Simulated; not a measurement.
Input

```yaml
crystal:
  lattice:
    - [0.0, 3.2511257748, 3.2511257748]
    - [3.2511257748, 0.0, 3.2511257748]
    - [3.2511257748, 3.2511257748, 0.0]
  atoms:
    - { symbol: Sc, position: [0.125, 0.125, 0.125] }
    - { symbol: Sc, position: [0.875, 0.875, 0.875] }
hamiltonian:
  xc: revpbe
  pseudopotentials:
    kind: paw
    paw:
      Sc: "pseudopotentials/Sc.paw"
basis:
  ecutwfc: 420
  fft_grid_basis: typed
kpoints:
  mp_grid: { grid: [9, 9, 9], shift: [0, 0, 0] }
magnetization:
  spin_polarized: false
scf:
  occupations: { method: fermi_dirac, width: 0.1 }
  lower_state_search: "off"
output:
  stress: true
  write_density: true
  write_potential: true
  elf: true
  volumetric_format: npy
```

Terminal output

```
Engine: dft, aarch64-unknown-linux-gnu
Pseudopotentials: kind: paw
Pseudopotential: Sc, paw, valence charge 11, recommended cutoff 420 eV (normal) 
Functional definition: revPBE
  parameter kappa = 1.245
  parameter beta = 0.06672455060314922
  exchange = pbe_x(kappa = kappa, mu = beta*pi^2/3)
  correlation = pbe_c(beta = beta)
Crystal: 2 atoms, lattice volume = 68.728 Å³
Basis set: ecut = 420 eV, 1363 PW (Γ)
Bands: 15, of which v1, the nominal top of the filled ones, is band 11 counted from 1 (10 counted from 0)
Symmetry: 48 space group operations
Space group: Fd-3m (ITA 227), of the structure as read, at distance tolerance 4.1e-5 Å
k-points: 35 of 729
Non-local potential: Sc, projectors of the file, l = 0: 3, l = 1: 2, l = 2: 3, l = 3: 1
PAW form: soft (Blöchl's): semilocal exchange-correlation on the pseudo side does not see the compensation charge
PAW frozen core: Sc, regenerated for the run's functional, and the local potential with it (the file was generated under x = pbe(κ = 0.804, μ = 0.2195149727645171), c = pbe(β = 0.06672455060314922))
PAW one-centre angular grid: Sc, 590 points (default); XC on 64 Gauss nodes
Initial density: superposition of atomic densities (neutral atoms: chi_scale 0, normalization atom), corrected by the library's trained network
Initial wavefunctions: pseudopotential atomic-orbital guess
Functional: x = revpbe(κ = 1.245, μ = 0.2195149727645171), c = pbe(β = 0.06672455060314922)
SCF iter   1: F=—  HF=-4273.943294 eV  |F-HF|=—  |Δ(HF+E_count)|=         —  Δρ=4.32e-3  dr2=2.02e-2  ethr=1.77e-3  ⟨swp⟩=4.0  Hψ=4877  notcnv=0
automatic band count: the SCF goes on with 19 bands, as 15 were too few: the levels above may hold too much charge
SCF iter   2: F=—  HF=-4273.943464 eV  |F-HF|=—  |Δ(HF+E_count)|=   1.69e-4  Δρ=3.01e-3  dr2=1.13e-2  ethr=9.19e-5  ⟨swp⟩=1.0  Hψ=945  notcnv=0
SCF iter   3: F=—  HF=-4273.943188 eV  |F-HF|=—  |Δ(HF+E_count)|=   2.76e-4  Δρ=6.37e-4  dr2=7.69e-4  ethr=5.13e-5  ⟨swp⟩=1.8  Hψ=703  notcnv=0
SCF iter   4: F=—  HF=-4273.943117 eV  |F-HF|=—  |Δ(HF+E_count)|=   7.07e-5  Δρ=1.51e-4  dr2=1.44e-5  ethr=3.50e-6  ⟨swp⟩=2.0  Hψ=735  notcnv=0
SCF iter   5: F=—  HF=-4273.943131 eV  |F-HF|=—  |Δ(HF+E_count)|=   1.47e-5  Δρ=3.38e-5  dr2=6.96e-7  ethr=6.56e-8  ⟨swp⟩=2.0  Hψ=776  notcnv=0
SCF iter   6: F=-4273.943132 eV  HF=-4273.943132 eV  |F-HF|=2.72e-8  |Δ(HF+E_count)|=   7.98e-7  Δρ=6.73e-6  dr2=2.23e-8  ethr=4.55e-10  ⟨swp⟩=8.2  Hψ=3920  notcnv=0
SCF 1 converged in 6 iterations: F = -4273.943132 eV  dr2 = 2.23e-8
SCF converged after 6 iterations
Free energy (F): -4273.943132 eV
Harris-Foulkes:  -4273.943132 eV  (|F-HF|=2.72e-8)
Internal energy: -4273.758922 eV  (E = F + TS)
E sigma→0 (E₀):  -4273.851027 eV
Entropy (-TS):   -0.184210 eV (-92.105 meV/atom)
Fermi energy:    5.857346 eV
--- Per-component energies (eV) ---
  E_band       = -419.707943
  E_kinetic    = 520.264024
  E_local      = -2172.240033  (includes V_loc(G=0)·N_el)
  E_nonlocal   = 172.094897
  E_hartree    = 774.772512
  E_xc         = -206.000428
  E_vxc        = -254.142808  (∫ρ·V_xc dr)
  E_paw        = -1919.116392  (= ΣΔE_a)
  E_vpaw       = -235.231568  (= ΣTr[D̂ρ^β])
  E_aug_tail   = 0.000019  (compensation charges beyond the density's cutoff)
  E_ewald      = -1443.457818
  E_core_change = -0.075702  (= ΣΔE_core)
  E_smearing   = -0.184210  (= −TS)
  E_closure    = -0.000000  (closes the sum)
  Σ components = -4273.943132   (vs F -4273.943132, Δ=0.00e0)
--- Stress (GPa, compression-positive) ---
        1.053616       0.000000       0.000000
       -0.000000       1.053616       0.000000
       -0.000000       0.000000       1.053616
  P = ⅓ Tr σ = 1.0536 GPa (10.536 kbar)
--- Band table (eV; the first three rows and the last of 35) ---
  k-point 0: bands = ["-44.1952", "-43.9823", "-22.9138", "-22.9138", "-22.9138", "-22.5244", "-22.5244", "-22.5244", "1.7944", "5.8874", "5.8874", "6.0964", "6.0964", "6.0964", "7.4584", "7.4584", "7.4584", "9.2856", "9.2856"]
  k-point 1: bands = ["-44.1905", "-43.9871", "-22.9195", "-22.9195", "-22.9133", "-22.5261", "-22.5187", "-22.5187", "1.9430", "5.7913", "5.7913", "6.0928", "6.2465", "6.2465", "7.2546", "7.4492", "7.4492", "9.2743", "9.2743"]
  k-point 2: bands = ["-44.1774", "-44.0005", "-22.9332", "-22.9332", "-22.9122", "-22.5300", "-22.5049", "-22.5049", "2.3745", "5.7227", "5.7227", "6.0995", "6.4032", "6.4032", "6.7041", "7.4999", "7.4999", "9.2272", "9.2272"]
  k-point 34: bands = ["-44.1034", "-44.0750", "-23.0077", "-22.9970", "-22.7579", "-22.6868", "-22.4428", "-22.4337", "4.8025", "5.0304", "5.3849", "5.8658", "6.5524", "6.6257", "6.6696", "7.1331", "8.5905", "8.8655", "9.2623"]
```

Command:

```sh
dft run input.yaml --threads 2 --pin off --max-ram 5120MiB --backend cpu --events-out ev --progress --plain --runs-dir out
```

On 2 threads of Arm Neoverse V1 (shared host) this took about 2.1 s of wall time and 3.9 s of CPU time.
